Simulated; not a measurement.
# 72-atom supercell of alpha-quartz SiO2 with displaced atoms

Aim: forces and frontier levels of a cell whose atoms are off their sites, by PBEsol, HSE06 and r²SCAN.

Method: density functional theory, PAW datasets, plane waves.

## Step 1: Starting point

72 atoms (24 Si, 48 O); a = 9.902 Å, b = 9.902 Å, c = 10.886 Å, α = 90.00°, β = 90.00°, γ = 120.00°. All atoms were shaken off their sites by about 0.04 Å along each axis.

Steps to follow: (2) PBEsol single point at the single k point (¼, ¼, ¼), on 1 × NVIDIA GB300 Max-Q with 8 threads of Arm Neoverse-V2; (3) HSE06 single point at the single k point (¼, ¼, ¼), on 1 × NVIDIA GB300 Max-Q with 8 threads of Arm Neoverse-V2; (4) r²SCAN single point at the single k point (¼, ¼, ¼), on 1 × NVIDIA GB300 Max-Q with 8 threads of Arm Neoverse-V2.

## Step 2: Single point with PBEsol

in.yaml

```yaml
crystal:
  lattice:
    - [9.901639, 0.000000, 0.000000]
    - [-4.950819, 8.575071, 0.000000]
    - [0.000000, 0.000000, 10.885880]
  atoms:
    - { symbol: Si, position: [0.232815, 0.997263, 0.163631] }
    - { symbol: Si, position: [0.227192, 0.980705, 0.667823] }
    - { symbol: Si, position: [0.240931, 0.504379, 0.163377] }
    - { symbol: Si, position: [0.222625, 0.492584, 0.669483] }
    - { symbol: Si, position: [0.732311, 0.992944, 0.170445] }
    - { symbol: Si, position: [0.738725, 0.995959, 0.669426] }
    - { symbol: Si, position: [0.740779, 0.501855, 0.166273] }
    - { symbol: Si, position: [0.736239, 0.500491, 0.666959] }
    - { symbol: Si, position: [0.003865, 0.242168, 0.333414] }
    - { symbol: Si, position: [0.006204, 0.242890, 0.835062] }
    - { symbol: Si, position: [0.003902, 0.738353, 0.336010] }
    - { symbol: Si, position: [0.001549, 0.735881, 0.835624] }
    - { symbol: Si, position: [0.500253, 0.236469, 0.338784] }
    - { symbol: Si, position: [0.494362, 0.242112, 0.835790] }
    - { symbol: Si, position: [0.495681, 0.732169, 0.338624] }
    - { symbol: Si, position: [0.490249, 0.729107, 0.835782] }
    - { symbol: Si, position: [0.268083, 0.269343, 0.995190] }
    - { symbol: Si, position: [0.260221, 0.263080, 0.503066] }
    - { symbol: Si, position: [0.264101, 0.759523, 0.002190] }
    - { symbol: Si, position: [0.259751, 0.765130, 0.503399] }
    - { symbol: Si, position: [0.767205, 0.260396, 0.999210] }
    - { symbol: Si, position: [0.773591, 0.263858, 0.499139] }
    - { symbol: Si, position: [0.753249, 0.761663, 0.001849] }
    - { symbol: Si, position: [0.771191, 0.771026, 0.505739] }
    - { symbol: O, position: [0.209033, 0.135619, 0.106470] }
    - { symbol: O, position: [0.213304, 0.134877, 0.606102] }
    - { symbol: O, position: [0.200873, 0.626619, 0.102442] }
    - { symbol: O, position: [0.203232, 0.634302, 0.610674] }
    - { symbol: O, position: [0.706748, 0.128279, 0.103524] }
    - { symbol: O, position: [0.704545, 0.128338, 0.609203] }
    - { symbol: O, position: [0.699636, 0.623330, 0.111127] }
    - { symbol: O, position: [0.703604, 0.626262, 0.607915] }
    - { symbol: O, position: [0.366524, 0.068834, 0.272146] }
    - { symbol: O, position: [0.365741, 0.078490, 0.769790] }
    - { symbol: O, position: [0.364213, 0.570927, 0.271244] }
    - { symbol: O, position: [0.370030, 0.579003, 0.776361] }
    - { symbol: O, position: [0.857638, 0.072984, 0.272918] }
    - { symbol: O, position: [0.870724, 0.079923, 0.770147] }
    - { symbol: O, position: [0.863870, 0.571607, 0.275688] }
    - { symbol: O, position: [0.870484, 0.568467, 0.768161] }
    - { symbol: O, position: [0.416417, 0.287124, 0.444587] }
    - { symbol: O, position: [0.427875, 0.288111, 0.938835] }
    - { symbol: O, position: [0.431522, 0.794701, 0.437721] }
    - { symbol: O, position: [0.428432, 0.799859, 0.944773] }
    - { symbol: O, position: [0.929985, 0.295320, 0.431881] }
    - { symbol: O, position: [0.927052, 0.289670, 0.939756] }
    - { symbol: O, position: [0.925273, 0.789970, 0.435401] }
    - { symbol: O, position: [0.932852, 0.800827, 0.941126] }
    - { symbol: O, position: [0.140483, 0.214523, 0.390689] }
    - { symbol: O, position: [0.133237, 0.203481, 0.897406] }
    - { symbol: O, position: [0.130721, 0.704161, 0.387697] }
    - { symbol: O, position: [0.133602, 0.712143, 0.902638] }
    - { symbol: O, position: [0.633572, 0.209544, 0.394990] }
    - { symbol: O, position: [0.631840, 0.207488, 0.898493] }
    - { symbol: O, position: [0.633560, 0.702553, 0.392880] }
    - { symbol: O, position: [0.635395, 0.710201, 0.890517] }
    - { symbol: O, position: [0.070390, 0.365575, 0.226782] }
    - { symbol: O, position: [0.071893, 0.370856, 0.731305] }
    - { symbol: O, position: [0.068239, 0.854419, 0.229031] }
    - { symbol: O, position: [0.071543, 0.870430, 0.724052] }
    - { symbol: O, position: [0.568130, 0.370160, 0.221142] }
    - { symbol: O, position: [0.572819, 0.365131, 0.723814] }
    - { symbol: O, position: [0.575718, 0.873593, 0.228419] }
    - { symbol: O, position: [0.565290, 0.867651, 0.725500] }
    - { symbol: O, position: [0.290000, 0.425251, 0.059611] }
    - { symbol: O, position: [0.299424, 0.434535, 0.558207] }
    - { symbol: O, position: [0.295983, 0.927204, 0.064030] }
    - { symbol: O, position: [0.294083, 0.925336, 0.558102] }
    - { symbol: O, position: [0.797193, 0.426685, 0.060060] }
    - { symbol: O, position: [0.786539, 0.423687, 0.557898] }
    - { symbol: O, position: [0.803115, 0.929294, 0.061333] }
    - { symbol: O, position: [0.801274, 0.930946, 0.561540] }
  symmetry: { detect: false }
kpoints:
  mp_grid: { grid: [1, 1, 1], shift: [0.25, 0.25, 0.25] }
hamiltonian:
  xc: pbesol
scf:
  occupations: { method: fermi_dirac, width: 0.01 }
output:
  forces: true
  eigenvalues: true
  stress: true
  populations: true
  eigenstates: { kpoints: [[0.25, 0.25, 0.25]], e_range: [-6.0, 6.0], localisation: true }
```

Launch:

```bash
> dft run in.yaml --threads 8 --pin off --max-ram 118750MiB --runs-dir r --events-out ev --progress --plain --backend cuda --devices 0,
```

Only the run's report was kept, not its log:

```
                   item             value
            plane waves             18049
               k points                 1
                  bands               264
              electrons               384
         SCF iterations                 8
       free energy (eV)       -41912.9719
E at zero smearing (eV)       -41912.9719
      Fermi energy (eV)             5.657
   largest force (eV/Å)  8.192 on atom 14
         pressure (GPa)              1.80
```

Wall time 3.2 s (1 × NVIDIA GB300 Max-Q with 8 threads of Arm Neoverse-V2, shared host); peak host memory 2.2 GiB.

At the single k point (¼, ¼, ¼) the filled levels end at 2.819 eV and the empty ones begin at 8.494 eV, a spacing of 5.67 eV.

The states next to the gap (eigenstates.tsv), from the top filled level:

```
level (eV)  spin  filling  atoms sharing it  main element  its share  largest atom
     -0.56  both     2.00              21.8             O       0.96    O33 (0.12)
     -0.52  both     2.00              24.1             O       0.96    O26 (0.11)
     -0.41  both     2.00              19.2             O       0.96    O31 (0.11)
     -0.32  both     2.00              18.0             O       0.96    O26 (0.12)
     -0.24  both     2.00              12.9             O       0.96    O33 (0.21)
     -0.12  both     2.00               9.7             O       0.97    O29 (0.18)
      0.00  both     2.00               5.1             O       0.96    O61 (0.39)
      5.67  both     0.00              50.7             O       0.76             –
```

Root-mean-square force by element: Si 4.22, O 2.82 eV/Å; the largest is 8.19 eV/Å.

## Step 3: HSE06 single point

Edit in.yaml of step 2 so:

```diff
@@ -82,3 +82,3 @@
 hamiltonian:
-  xc: pbesol
+  xc: hse06
 scf:
@@ -88,3 +88,2 @@
   eigenvalues: true
-  stress: true
   populations: true
```

Launch:

```bash
> dft run in.yaml --threads 8 --pin off --max-ram 118750MiB --runs-dir r --events-out ev --progress --plain --backend cuda --devices 0,
```

The log of this run was not kept. Its report gave:

```
                   item            value
            plane waves            18049
               k points                1
                  bands              264
              electrons              384
         SCF iterations               12
   outer exchange loops                2
       free energy (eV)      -42579.9709
E at zero smearing (eV)      -42579.9709
      Fermi energy (eV)            5.408
   largest force (eV/Å)  8.422 on atom 2
```

Wall time 18 s (1 × NVIDIA GB300 Max-Q with 8 threads of Arm Neoverse-V2, shared host); peak host memory 3.3 GiB.

At the single k point (¼, ¼, ¼) the filled levels end at 1.604 eV and the empty ones begin at 9.212 eV, a spacing of 7.61 eV.

Frontier states and how far they spread:

```
level (eV)  spin  filling  atoms sharing it  main element  its share  largest atom
     -0.59  both     2.00              20.6             O       0.96    O33 (0.13)
     -0.54  both     2.00              22.9             O       0.96    O26 (0.12)
     -0.43  both     2.00              19.5             O       0.96    O31 (0.11)
     -0.34  both     2.00              18.1             O       0.96    O26 (0.11)
     -0.25  both     2.00              12.9             O       0.96    O33 (0.21)
     -0.12  both     2.00               9.7             O       0.97    O29 (0.18)
      0.00  both     2.00               5.0             O       0.97    O61 (0.40)
      7.61  both     0.00              50.2             O       0.77             –
```

Root-mean-square force by element: Si 4.33, O 2.85 eV/Å; the largest is 8.42 eV/Å.

Against PBEsol, the force components have a slope of 1.018 and differ by 0.136 eV/Å rms.

## Step 4: Single point with r²SCAN

Edit in.yaml of step 3 so:

```diff
@@ -82,3 +82,3 @@
 hamiltonian:
-  xc: hse06
+  xc: r2scan
 scf:
```

Launch:

```bash
> dft run in.yaml --threads 8 --pin off --max-ram 118750MiB --runs-dir r --events-out ev --progress --plain --backend cuda --devices 0,
```

The log of this run was not kept. Its report gave:

```
                   item            value
            plane waves            23415
               k points                1
                  bands              264
              electrons              384
         SCF iterations                9
       free energy (eV)      -42716.2591
E at zero smearing (eV)      -42716.2591
      Fermi energy (eV)            5.685
   largest force (eV/Å)  8.369 on atom 2
```

It took 5.3 s on 1 × NVIDIA GB300 Max-Q with 8 threads of Arm Neoverse-V2, shared host; peak host memory 3.4 GiB.

Top filled level 2.478 eV, lowest empty level 8.892 eV: 6.41 eV apart at the single k point (¼, ¼, ¼).

Frontier states and how far they spread:

```
level (eV)  spin  filling  atoms sharing it  main element  its share  largest atom
     -0.57  both     2.00              20.6             O       0.96    O33 (0.12)
     -0.53  both     2.00              22.2             O       0.96    O26 (0.12)
     -0.42  both     2.00              18.9             O       0.96    O31 (0.11)
     -0.34  both     2.00              17.8             O       0.96    O26 (0.11)
     -0.25  both     2.00              12.3             O       0.96    O33 (0.22)
     -0.13  both     2.00               9.5             O       0.97    O29 (0.19)
      0.00  both     2.00               4.9             O       0.97    O61 (0.40)
      6.41  both     0.00              50.4             O       0.77             –
```

Forces on the displaced atoms, rms: Si 4.31, O 2.85 eV/Å; the largest is 8.37 eV/Å.

Against PBEsol, the force components have a slope of 1.015 and differ by 0.100 eV/Å rms.

## Step 5: Summary of results

| level | time | top filled to lowest empty (eV) | pressure (GPa) | force change (eV/Å rms) |
| --- | --- | --- | --- | --- |
| PBEsol | 3.2 s (GPU) | 5.67 | 1.80 | 0 |
| HSE06 | 18 s (GPU) | 7.61 | - | 0.136 |
| r²SCAN | 5.3 s (GPU) | 6.41 | - | 0.100 |

At the same k points, PBEsol gives a spacing 1.93 eV smaller and r²SCAN gives a spacing 1.19 eV smaller than the 7.61 eV of HSE06. The price of HSE06 is about 5.6 times the time of PBEsol here. HSE06 forces are 2 % stiffer than those of PBEsol by the slope, and differ by 0.14 eV/Å rms. With one k point the spacing samples only the states that fold onto it, so it can exceed the gap over the zone.
